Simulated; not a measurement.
Theory: DFT PBE, scalar-relativistic, plane waves, PAW, and for the lanthanide a 4f-in-core norm-conserving potential. Settings: cutoff 770 eV, Γ-centred meshes spaced at most about 0.3 Å⁻¹, and about 0.25 Å⁻¹ or finer for metals (2π included), Gaussian smearing. No spin polarisation.

These are static total energies at zero pressure.

Question: Which of these relaxed structures of ErSbPb4 is the lowest in energy?
A. Space group P4/mmm (No. 123), tetragonal, a = 5.708 Å, c = 8.960 Å. Around Er lie 8 Pb at 4.30 Å; around Sb lie 6 Pb at 2.85–3.00 Å; Pb on a site of symmetry mmm has 2 Sb at 2.85 Å and 8 Pb at 4.04–4.14 Å; around Pb on a site of symmetry 4mm lie 1 Pb at 2.96 Å, 1 Sb at 3.00 Å, 4 Pb at 4.14 Å and 4 Er at 4.30 Å.
B. Space group F-43m (No. 216), cubic, a = 9.082 Å. Around Er lie 12 Pb at 3.76 Å and 4 Sb at 3.93 Å; Sb has 12 Pb at 3.77 Å and 4 Er at 3.93 Å; Pb has 6 Pb at 3.20–3.22 Å, 3 Er at 3.76 Å and 3 Sb at 3.77 Å.
C. Space group P6/mmm (No. 191), hexagonal, a = 5.694 Å, c = 6.443 Å. Er is surrounded by 2 Sb at 3.22 Å and 12 Pb at 3.67 Å; Sb is surrounded by 2 Er at 3.22 Å and 12 Pb at 3.66 Å; Pb has 5 Pb at 3.20–3.29 Å, 3 Sb at 3.66 Å and 3 Er at 3.67 Å.

Answer: C. The next of these, B, lies 154 meV/atom higher. All come from invented guesses.

Spin–orbit coupling, which can matter for Pb and Sb, is left out. Cells relaxed within their symmetry can be saddle points. Some types were kept out of the candidates beforehand, so the set may lack a known form.

The lanthanide is trivalent by construction, without f bands, f moments or other valences.
